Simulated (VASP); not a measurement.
Input of a VASP 6.6.1 run:

The input POSCAR:

```
Ti
1.0
    1.4534324445      0.8391396131      2.3749241931
   -1.4534324445      0.8391396131      2.3749241931
    0.0000000000     -1.6782792261      2.3749241931
Ti
1
Direct
    0.0000000000      0.0000000000      0.0000000000
```

The input INCAR.step1:

```
PREC = Accurate
ENCUT = 520
ISMEAR = 0
SIGMA = 0.1
LREAL = False
LASPH = True
NELM = 100
NBANDS = 12
GGA = PE
ALGO = Normal
EDIFF = 1E-4
LWAVE = True
LCHARG = False
```

Contents of INCAR.step2:

```
PREC = Accurate
ENCUT = 520
EDIFF = 1E-6
ISMEAR = 0
SIGMA = 0.1
LREAL = False
LASPH = True
NELM = 100
ALGO = Normal
ISIF = 2
LWAVE = False
LCHARG = False
METAGGA = R2SCAN
LMIXTAU = True
NBANDS = 12
ISTART = 1
```

File KPOINTS:

```
Automatic mesh
0
Gamma
  9 9 9
```

Potentials or basis: VASP PAW PBE potentials, release 64 (Ti_sv).

The run is started by

```console
$ cat potpaw_PBE.64/Ti_sv/POTCAR > POTCAR
$ cp INCAR.step1 INCAR
$ mpirun -np 1 vasp_std > vasp.out
$ cp INCAR.step2 INCAR
$ mpirun -np 1 vasp_std > vasp.out
```

(1) Estimate the pressure.

(2) Predict the band gap on the k mesh.

## Answers

(1) 0.4 GPa.

(2) none (metal or under the smearing width).

Caveat: the PAW data sets were made with another functional, which shifts forces and pressure a little.

The r2SCAN single point behind this needed 39 s (wall time) on one MPI rank of Intel Xeon Platinum 8488C (Sapphire Rapids). The host was shared with other jobs, which can slow a run.
